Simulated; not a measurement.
# C started on a K site in cubic perovskite KTaO3, 40 atoms, charge 0

All numbers come from an electronic-structure code (PAW, plane waves, no spin–orbit coupling) at the single k point (¼, ¼, ¼) without its symmetry partners. The atoms were relaxed with PBEsol in a fixed cell; other functionals are single points on those atoms unless said otherwise. The valence top and gap of the host come from its small cell on a dense mesh, with the band extrema sought between the mesh points, lined up by the mean potential, PBEsol gap 2.13 eV, HSE06 gap 3.59 eV.

Relaxed structure:

```
K C Ta O
1.0
     7.97088    0.00000    0.00000
     0.00000    7.97088    0.00000
     0.00000    0.00000    7.97088
K C Ta O
7 1 8 24
Direct
  0.00513 0.99445 0.99815
  0.00243 0.99772 0.49846
  0.00485 0.50890 0.99918
  0.00808 0.50718 0.49890
  0.49067 0.99475 0.99990
  0.49284 0.99275 0.49880
  0.49184 0.50763 0.99864
  0.60633 0.39960 0.53932
  0.25689 0.25664 0.25439
  0.24403 0.24989 0.75232
  0.24775 0.75311 0.24921
  0.25245 0.74727 0.74521
  0.75432 0.24496 0.22779
  0.74178 0.25653 0.75745
  0.74436 0.74244 0.25184
  0.74946 0.75490 0.74962
  0.23069 0.25205 0.00039
  0.25615 0.24836 0.49936
  0.24894 0.75080 0.99938
  0.24577 0.75433 0.49911
  0.76224 0.23878 0.99461
  0.71311 0.29467 0.48963
  0.74778 0.76963 0.00039
  0.75130 0.74411 0.49922
  0.99284 0.25268 0.26357
  0.99019 0.25521 0.73127
  0.99762 0.75283 0.24898
  0.99790 0.75469 0.74910
  0.49979 0.24950 0.23147
  0.49212 0.23968 0.77354
  0.49870 0.75426 0.24761
  0.49888 0.75632 0.75123
  0.24811 0.00228 0.24886
  0.24302 0.00153 0.74947
  0.24517 0.50121 0.24764
  0.24516 0.50086 0.75143
  0.74689 0.00799 0.26448
  0.74545 0.00940 0.73091
  0.75127 0.50118 0.23151
  0.75679 0.50753 0.77352
```

Chemical potentials μ are those of reference phases of the elements at zero temperature by the same functional (the usual solids, diamond for C, grey Sn, and the molecules H2, N2, O2, F2, Cl2, Br2 and S8).

```csv
functional,E(defect) − E(host) − Σ nμ + q·E_VBM (eV),monopole (eV),alignment (eV),formation energy at E_F = VBM (eV),moment (μB),"wall time, shared host"
PBEsol,8.28,0.00,0.00,8.28,1.0,2.3 min on 7 threads of Neoverse-V2 (relaxation)
HSE06,8.37,0.00,0.00,8.37,1.0,2.8 min on 7 threads of Neoverse-V2
```

HSE06 one-electron levels near the gap (the ten most localised at most), from the host's valence top:

```
level (eV)  spin  filling  atoms sharing it  element of the atom with most weight
     -0.20    up     1.00              10.3                                     O
     -0.19  down     1.00               9.7                                     O
     -0.15    up     1.00              11.2                                     O
     -0.11  down     1.00              14.4                                spread
     -0.09    up     1.00              14.7                                spread
     -0.08  down     1.00              16.8                                spread
     -0.02    up     1.00              14.9                                spread
     -0.02  down     1.00              16.0                                spread
      1.99    up     1.00               5.0                                     C
```

All elements are taken at their own reference at once; growth conditions shift these energies, within the limits that competing phases set.

The ideal cubic host may itself distort, and that gain is in these energies.

One k point and a cell of this size can leave errors of several tenths of an eV in such numbers.
